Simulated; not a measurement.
# NiTe2: a single-point run

Wanted: a converged single-point run for NiTe2, and a check of what comes out. The structure is shown as the input types it. The cell is built on a prototype (fluorite) and needn't be the phase found in nature.

Method: density functional or hybrid calculation with the settings of its input, plane waves.

6 further runs of the same task are left out: 1 for a known fault of the program, 5 that didn't finish.

### 1 The starting structure

The structure is cubic, space group Fm-3m (No. 225). Conventional cell: a = 6.545 Å, b = 6.545 Å, c = 6.545 Å, α = 90.00°, β = 90.00°, γ = 90.00°. Ni (site symmetry m-3m) has 8 Te at 2.83 Å as nearest neighbours. Te (site symmetry -43m) is surrounded by 4 Ni at 2.83 Å.

Coordinates:

```xyz
3
Lattice="0.0000 3.2727 3.2727 3.2727 0.0000 3.2727 3.2727 3.2727 0.0000" Properties=species:S:1:pos:R:3 pbc="T T T"
Ni    0.0000    0.0000    0.0000
Te    1.6364    1.6364    1.6364
Te    4.9091    4.9091    4.9091
```

### 2 The calculation

File input.yaml:

```yaml
crystal:
  lattice:
    - [0.0, 3.2727162563, 3.2727162563]
    - [3.2727162563, 0.0, 3.2727162563]
    - [3.2727162563, 3.2727162563, 0.0]
  atoms:
    - { symbol: Ni, position: [0.0, 0.0, 0.0] }
    - { symbol: Te, position: [0.25, 0.25, 0.25] }
    - { symbol: Te, position: [0.75, 0.75, 0.75] }
kpoints:
  mp_grid: { grid: [6, 6, 6] }
hamiltonian:
  xc: r2scan
scf:
  occupations: { method: methfessel_paxton, width: 1.5 }
  n_extra_bands: 4
output:
  forces: true
  stress: true
  eigenvalues: true
```

Run with:

```sh
$ dft run input.yaml --threads 4 --pin off --max-ram 3686MiB --backend cpu --events-out ev --progress --plain --runs-dir out
```

What happens when this is run?

The run converged and reported no error. Convergence says nothing about whether the input makes sense.

In the input, scf.occupations.width is 1.5. Occupations are smeared over electronvolts, wider than many features of the bands.

To check: set scf.occupations.width to 0.2.

Timing: of two timed runs behind this (inputs of 3 atoms), the shorter needed 1.8 s of wall time and the longer 2.3 s, on 4 threads (processor not recorded). The program was a development build.
